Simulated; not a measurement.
System: EuCl$_{2}$, 6 atoms in the cell.

```
Eu Cl
1.0
     4.92146    0.00000    0.00000
     0.00000    4.92146    0.00000
     0.00000    0.00000    6.96000
Eu Cl
2 4
Direct
  0.00000 0.00000 0.00000
  0.50000 0.50000 0.50000
  0.00000 0.50000 0.25000
  0.50000 0.00000 0.25000
  0.00000 0.50000 0.75000
  0.50000 0.00000 0.75000
```

All numbers below come from PBE, plane waves, PAW datasets (generated soft set 1).

Cutoff 420 eV; k-mesh 4×4×3 Γ-centred; fixed occupations; starting moments Eu1 7, Eu2 -7 μB; no spin–orbit coupling.

As given, the pressure is 0.48 GPa.

Question: The cell is scaled to 98 % of its volume at fixed fractional coordinates. What happens?

Answer: The pressure increases by 0.77 GPa to 1.25 GPa, a clamped-ion bulk modulus of about 38 GPa at this volume, and the free energy changes by +3.0 meV/atom.

The stress includes the program's correction for the finite plane-wave basis.

The cell is a model and need not be the structure known for this compound. The k-mesh is modest, so these values aren't fully converged in k. With an open f shell the self-consistent state may not be the lowest one.
